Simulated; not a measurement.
AlN, CsCl type, relaxed with r2SCAN, was run in a plane-wave code under altered settings. All numbers are computed, without spin polarisation but where a row says otherwise.

```xyz
2
Lattice="2.5855 0.0000 0.0000 0.0000 2.5855 0.0000 0.0000 0.0000 2.5855" Properties=species:S:1:pos:R:3 pbc="T T T"
Al    0.0000    0.0000    0.0000
N     1.2927    1.2927    1.2927
```

The base run's other keys:
```yaml
kpoints:
  mp_grid: { grid: [4, 4, 4] }
hamiltonian:
  xc: hse06
scf:
  occupations: { method: fermi_dirac, width: 0.02 }
  n_extra_bands: 4
```

It takes 36 iterations with 341 plane waves at 420 eV and 10 k points, and leaves a mean stress of -3.43 GPa. The gap over this mesh is 0.416 eV.

Outcomes, with energy and stress as changes against the base:
```csv
setting,outcome,ΔF (meV/atom),Δ mean stress (GPa),gap on the mesh (eV),iterations
"PBE hybrid, exx coeff 0.2, omega 0.2078 1/Å",converged,–,+1.6,0.237,36
"PBE hybrid, exx coeff 0.2, omega 0.3 1/Å",converged,–,+2.3,0.116,47
"PBE hybrid, exx coeff 0.05, omega 0.1 1/Å","converged, warned",–,+8.6,none,82
"PBE hybrid, exx coeff -0.2, omega 0.1 1/Å",refused,–,–,–,–
scf.convergence.dr2_threshold: 0.0001,"converged, warned",0.0,0.0,0.416,38
scf.occupations: cold 0.5,converged,+3.6,+0.7,–,18
```
A dash marks a value that wasn't obtained or can't be compared. Stress is positive in compression.

- PBE hybrid, exx coeff 0.2, omega 0.2078 1/Å. That is 20 % exact exchange, screened with ω = 0.2078 1/Å, against HSE06's 25 % screened at 0.208 1/Å. The mean stress moves by +1.6 GPa and the gap on the mesh by -0.179 eV (to 0.237). Totals of different functionals aren't comparable. The program warns that on this mesh the truncation of the exchange isn't bounded, so part of the change can be an error of the mesh.
- PBE hybrid, exx coeff 0.2, omega 0.3 1/Å. That is 20 % exact exchange, screened with ω = 0.3 1/Å, against HSE06's 25 % screened at 0.208 1/Å. The mean stress moves by +2.3 GPa and the gap on the mesh by -0.300 eV (to 0.116). Totals of different functionals aren't comparable.
- PBE hybrid, exx coeff 0.05, omega 0.1 1/Å. That is 5 % exact exchange, screened with ω = 0.1 1/Å, against HSE06's 25 % screened at 0.208 1/Å. The mean stress moves by +8.6 GPa and the gap on the mesh by -0.414 eV (no gap is left). Totals of different functionals aren't comparable. The program warns that on this mesh the truncation of the exchange isn't bounded, so part of the change can be an error of the mesh. Warned: filled band counts differ across k points.
- PBE hybrid, exx coeff -0.2, omega 0.1 1/Å. The program doesn't start. Error: invalid value for `hamiltonian.xc.exx.coeff`: must be finite and in (0, 1]; got -0.2
- scf.convergence.dr2_threshold: 0.0001. It converges in 38 iterations against the base's 36. Even so loose a threshold leaves the results unchanged here, which can't be counted on. Warned: force scf threshold loose.
- scf.occupations: cold 0.5. The free energy moves by +3.6 meV an atom, the mean stress by +0.7 GPa and the gap on the mesh by +0.029 eV (to 0.445). The term −TS is +4.2 meV an atom, of a sign that arises since this scheme's broadening is partly negative. A width of 0.5 eV moves electrons across a gap of 0.42 eV: this is no longer the ground state.

Within 1 meV an atom, 0.1 GPa and 0.005 eV of the base stay: scf.convergence.dr2_threshold: 0.0001.

Gaps or overlaps of about a tenth of an eV are at the limit of these meshes: between the points read a gap can be smaller or closed.

The meshes of the hybrids are coarse, so their gaps aren't converged to the digits shown.

Timing: 6 of the runs behind this (inputs of 2 atoms) took 4.2 to 10 s of wall time each (median 4.7 s), on 4 threads (processor not recorded). For example: HSE06 single point, 4.6 s. Launch command: `dft run input.yaml --threads 4 --pin off --max-ram 3686MiB --backend cpu --events-out ev --progress --plain --runs-dir out`. The program was a development build.
